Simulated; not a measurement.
Computed with DFT PBE, scalar-relativistic, plane waves, PAW. All cells share a 420 eV cutoff and Γ-centred k meshes spaced at most about 0.3 Å⁻¹ (about 0.25 or finer for metals, 2π included). No spin polarisation.

All energies are static (0 K, no zero-point motion).

Two forms of SiAs5 were relaxed alike.

A.

Space group P6/mmm (No. 191). a = 5.330 Å, b = 5.330 Å, c = 5.117 Å, α = 90.00°, β = 90.00°, γ = 120.00°
| atom | site | symmetry | x | y | z |
| --- | --- | --- | --- | --- | --- |
| Si | 1a | 6/mmm | 0.0000 | 0.0000 | 0.0000 |
| As | 3g | mmm | 0.5000 | 0.0000 | 0.5000 |
| As | 2c | -6m2 | 0.3333 | 0.6667 | 0.0000 |

B.

Space group P-62m (No. 189). a = 5.134 Å, b = 5.134 Å, c = 5.096 Å, α = 90.00°, β = 90.00°, γ = 120.00°
```json
{"atom": "Si", "site": "1b", "symmetry": "-62m", "x": "0.0000", "y": "0.0000", "z": "0.5000"}
{"atom": "As", "site": "3f", "symmetry": "m2m", "x": "0.7104", "y": "0.0000", "z": "0.0000"}
{"atom": "As", "site": "2d", "symmetry": "-6..", "x": "0.3333", "y": "0.6667", "z": "0.5000"}
```

Question: Which is lower in energy, and by how much?

Answer: B is lower, by 193 meV/atom. A has space group P6/mmm (No. 191), 21.0 Å³/atom and no gap on its mesh; B has Si and As ordered on hcp sites, space group P-62m (No. 189), 19.4 Å³/atom and no gap. Counting As atoms around Si (those within 1.25 times the shortest such distance or 1.15 times the sum of covalent radii; a plus sign parts nearer from farther groups; the shortest distance is added where it is long for a bond), A has Si 6+12 from 3.1 Å and B has Si 12 from 3.0 Å. B holds As–As units of three or more atoms (shortest 2.57 Å); in A the shortest As–As distance is 2.67 Å, near bonding range too. The denser one is the lower, and pressure would at first widen the difference. Even the lower one lies +0.50 eV/atom against the reference forms of the elements (uncorrected), so neither is stable at this level. Both come from invented guesses.

In P6/mmm, P-62m an odd number of electrons in the primitive cell allows no gap without spin; a larger cell or a magnetic state could open one. Cells relaxed within their symmetry can be saddle points.
